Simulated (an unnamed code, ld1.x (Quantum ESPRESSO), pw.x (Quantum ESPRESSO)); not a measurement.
# Rh (bcc): variants of one PAW potential in the solid

ld1.x (Quantum ESPRESSO) 7.5 input, shortened:

```
&input
   title='Rh', zed=45., rel=1, dft='PBE', iswitch=3,
   config='[Kr] 4d8 5s1 5p0'
 /
 &inputp
   pseudotype=3, lpaw=.true., tm=.true., lloc=-1, rcloc=2.00,
   nlcc=.true., new_core_ps=.true.,
   which_augfun='PSQ', rmatch_augfun_nc=.true.
 /
6
5S  1  0   1.00   0.00  2.30  2.55  0.0
5S  1  0   0.00   0.20  2.30  2.55  0.0
4P  2  1   6.00   0.00  1.45  1.55  0.0
5P  3  1   0.00   0.00  1.45  1.55  0.0
4D  3  2   8.00   0.00  1.80  2.15  0.0
4D  3  2   0.00   0.05  1.80  2.15  0.0
 &test
   configts(1)='4p6 4d8 5s1 5p0'
 /
```

Crystal test: bcc Rh in pw.x 7.5, no spin, 15³ k-points, Fermi–Dirac smearing 0.01 Ry, cutoffs set for each file from its atomic test. The reference is all-electron LAPW (unnamed code) with the same functional, mesh and smearing; V0 and B0 come from Birch–Murnaghan fits to the pressures at five volumes. Errors are pseudo minus all-electron; Δ is the rms difference of the E(V) curves that follow from these fits, minima aligned, over ±6 % about the mean V0. Mesh and smearing are coarse, so the numbers serve the comparison and aren't converged zero-temperature values; the lattice is a test structure that the element need not adopt.

All-electron: a0 = 3.074 Å (V0 = 14.52 Å³/atom), B0 = 228.7 GPa.

Base: Atomic configuration tests: test run stopped at test 5 of 7 (negative rho).

2 further variants are left out: they gave no file fit for a test, a broken result, the same result as the base, or pressures whose basis-set error rivals the error shown.

| change | cutoffs (Ry) | pw.x | a0 (Å) | a0 error (%) | B0 error (%) | Δ (meV/atom) | mean pressure error (GPa) |
| --- | --- | --- | --- | --- | --- | --- | --- |
| base | 75/600 | converged | 3.082 | +0.25 | -0.4 | 5.5 | +1.77 |
| all radii but the core radius scaled by about 1.10 (s 2.80, p 1.70, d 2.36 bohr, rcut 2.52/1.60/1.98); local potential all-electron potential smoothed inside 2.20 bohr (lloc = -1) | 60/480 | converged | 3.084 | +0.32 | -0.3 | 7.1 | +2.30 |
| all radii but the core radius scaled by about 1.19 (s 3.04, p 1.84, d 2.56 bohr, rcut 2.74/1.72/2.14); local potential all-electron potential smoothed inside 2.38 bohr (lloc = -1) | 55/440 | converged | 3.088 | +0.45 | -2.0 | 9.9 | +3.20 |
| all radii but the core radius scaled by about 1.31 (s 3.34, p 2.02, d 2.82 bohr, rcut 3.02/1.90/2.36); local potential all-electron potential smoothed inside 2.62 bohr (lloc = -1) | 45/360 | failed: no self-consistency to 1e-9 Ry within 70 iterations | – | – | – | – | – |

Timing: 4 of the runs behind this took 1.7 to 2.3 s of wall time each, on one thread of Arm Neoverse V1. The hosts were shared with other jobs.
